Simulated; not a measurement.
## HfVSe₄: which spin order is lowest?

Theory: DFT PBE, scalar-relativistic, plane waves, PAW. All cells share a 420 eV cutoff and Γ-centred k meshes spaced about 0.3 Å⁻¹ or finer (0.25 for metals, 2π included). Collinear spin where magnetic atoms keep a moment.

The cell below was relaxed from parallel moments. Cell and atoms were then relaxed again from each of the other starts listed; signs follow the order of the atoms, and wave vectors are in units of this cell's reciprocal vectors.

```
CELL_PARAMETERS angstrom
3.61415 0.00000 0.00000
-1.80708 3.12995 0.00000
0.00000 0.00000 13.48229
ATOMIC_POSITIONS crystal
Hf 0.00000 0.00000 0.00000
V 0.00000 0.00000 0.50000
Se 0.66667 0.33333 0.39136
Se 0.33333 0.66667 0.60864
Se 0.66667 0.33333 0.87802
Se 0.33333 0.66667 0.12198
```

A. cell doubled with wave vector (0, 0, ½), moments reversed in the second half
B. no spin polarisation
C. parallel moments

**Question.** Rank the orders by energy.

**Answer.** C (ferromagnetic moments up to 1.2 μB) is level with A within the noise.

```csv
start,ends with,ΔE (meV/atom),largest site moment (μB),net moment (μB/atom),V (Å³/atom),gap on mesh (eV),group
C,ferromagnetic,0,1.18,0.18,25.42,0.00,P-3m1
A,opposed,0,1.18,0.00,25.42,0.00,P-3m1
B,no moments,23,0.00,0.00,25.14,0.00,P-3m1
```

Only these collinear orders were computed (1 further start didn't finish or ended in doubt).

For metals, differences of a few meV/atom aren't resolved. No dispersion correction is applied, so the spacing and binding between layers, chains or molecules are poorly described. These runs have no spin–orbit coupling, which can matter for Hf. No Hubbard U is applied to the 3d shell of V.

Timing: 3 of the runs behind this (PBE cell relaxation; inputs of 6 to 12 atoms) needed 5.5 to 17 min of wall time each, on one thread of Arm Neoverse V1. Launch command: `dft run input.yaml --threads 1 --pin off --max-ram 2560MiB --backend cpu --events-out ev --progress --plain --runs-dir out`. The hosts were shared, and the program was a development build.
